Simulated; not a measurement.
Input

```yaml
crystal:
  lattice:
    - [2.8021087789, 0.0, 0.0]
    - [-1.4010543895, 2.4266973867, 0.0]
    - [0.0, 0.0, 9.3585944634]
  atoms:
    - { symbol: Pt, position: [1.0, 1.0, 0.0] }
    - { symbol: Pt, position: [1.0, 1.0, 0.5] }
    - { symbol: Pt, position: [0.3333333333, 0.6666666667, 0.25] }
    - { symbol: Pt, position: [0.6666666667, 0.3333333333, 0.75] }
hamiltonian:
  xc: revpbe
  pseudopotentials:
    kind: paw
    paw:
      Pt: "pseudopotentials/Pt.paw"
basis:
  ecutwfc: 420
  fft_grid_basis: typed
kpoints:
  mp_grid: { grid: [15, 15, 4], shift: [0, 0, 0] }
magnetization:
  spin_polarized: false
scf:
  occupations: { method: fermi_dirac, width: 0.1 }
  lower_state_search: "off"
output:
  stress: true
```

Output

```
Engine: dft, x86_64-unknown-linux-gnu
Pseudopotentials: kind: paw
Pseudopotential: Pt, paw, valence charge 18, recommended cutoff 420 eV (normal) 
Functional definition: revPBE
  parameter kappa = 1.245
  parameter beta = 0.06672455060314922
  exchange = pbe_x(kappa = kappa, mu = beta*pi^2/3)
  correlation = pbe_c(beta = beta)
Crystal: 4 atoms, lattice volume = 63.637 Å³
Basis set: ecut = 420 eV, 1267 PW (Γ)
Bands: 44, of which v1, the nominal top of the filled ones, is band 36 counted from 1 (35 counted from 0)
Symmetry: 24 space group operations
Space group: P63/mmc (ITA 194), of the structure as read, at distance tolerance 4.0e-5 Å
k-points: 81 of 900
Non-local potential: Pt, projectors of the file, l = 0: 3, l = 1: 2, l = 2: 2, l = 3: 1
PAW form: soft (Blöchl's): semilocal exchange-correlation on the pseudo side does not see the compensation charge
PAW frozen core: Pt, regenerated for the run's functional, and the local potential with it (the file was generated under x = pbe(κ = 0.804, μ = 0.2195149727645171), c = pbe(β = 0.06672455060314922))
PAW one-centre angular grid: Pt, 590 points (default); XC on 64 Gauss nodes
Initial density: superposition of atomic densities (neutral atoms: chi_scale 0, normalization atom), corrected by the library's trained network
Initial wavefunctions: pseudopotential atomic-orbital guess
Functional: x = revpbe(κ = 1.245, μ = 0.2195149727645171), c = pbe(β = 0.06672455060314922)
SCF iter   1: F=—  HF=-50131.279571 eV  |F-HF|=—  |Δ(HF+E_count)|=         —  Δρ=5.29e-3  dr2=8.47e-3  ethr=1.77e-3  ⟨swp⟩=5.8  Hψ=12156  notcnv=0  defer=28
SCF iter   2: F=—  HF=-50131.283632 eV  |F-HF|=—  |Δ(HF+E_count)|=   4.06e-3  Δρ=2.78e-3  dr2=2.28e-3  ethr=1.18e-5  ⟨swp⟩=2.0  Hψ=5287  notcnv=0  defer=28
SCF iter   3: F=—  HF=-50131.284547 eV  |F-HF|=—  |Δ(HF+E_count)|=   9.14e-4  Δρ=3.52e-4  dr2=6.35e-5  ethr=3.17e-6  ⟨swp⟩=2.4  Hψ=4747  notcnv=0  defer=28
SCF iter   4: F=—  HF=-50131.284568 eV  |F-HF|=—  |Δ(HF+E_count)|=   2.12e-5  Δρ=6.98e-5  dr2=4.83e-6  ethr=8.81e-8  ⟨swp⟩=2.3  Hψ=4734  notcnv=0  defer=28
SCF iter   5: F=—  HF=-50131.284568 eV  |F-HF|=—  |Δ(HF+E_count)|=   2.08e-7  Δρ=1.88e-5  dr2=3.46e-7  ethr=6.71e-9  ⟨swp⟩=1.2  Hψ=3722  notcnv=0  defer=28
SCF iter   6: F=-50131.284568 eV  HF=-50131.284568 eV  |F-HF|=3.78e-10  |Δ(HF+E_count)|=   1.55e-8  Δρ=4.04e-6  dr2=7.11e-9  ethr=1.39e-10  ⟨swp⟩=4.0  Hψ=11360  notcnv=0
SCF 1 converged in 6 iterations: F = -50131.284568 eV  dr2 = 7.11e-9
SCF converged after 6 iterations
Free energy (F): -50131.284568 eV
Harris-Foulkes:  -50131.284568 eV  (|F-HF|=3.78e-10)
Internal energy: -50131.048984 eV  (E = F + TS)
E sigma→0 (E₀):  -50131.166776 eV
Entropy (-TS):   -0.235584 eV (-58.896 meV/atom)
Fermi energy:    21.863188 eV
--- Per-component energies (eV) ---
  E_band       = -606.060640
  E_kinetic    = 2546.567261
  E_local      = -6129.284469  (includes V_loc(G=0)·N_el)
  E_nonlocal   = 797.765147
  E_hartree    = 2269.244529
  E_xc         = -1046.222769
  E_vxc        = -1208.933640  (∫ρ·V_xc dr)
  E_paw        = -37854.346751  (= ΣΔE_a)
  E_vpaw       = -1150.663400  (= ΣTr[D̂ρ^β])
  E_aug_tail   = 0.000870  (compensation charges beyond the density's cutoff)
  E_ewald      = -10714.664752
  E_core_change = -0.108051  (= ΣΔE_core)
  E_smearing   = -0.235584  (= −TS)
  E_closure    = 0.000000  (closes the sum)
  Σ components = -50131.284568   (vs F -50131.284568, Δ=0.00e0)
--- Stress (GPa, compression-positive) ---
       -0.160997      -0.000000      -0.000000
       -0.000000      -0.160997      -0.000000
       -0.000000      -0.000000       0.177418
  P = ⅓ Tr σ = -0.0482 GPa (-0.482 kbar)
```

Time and hardware: the revPBE equation of state behind this (4 atoms in its input) took 4.5 s (wall time) on 2 threads (processor not recorded). The program was a development build.
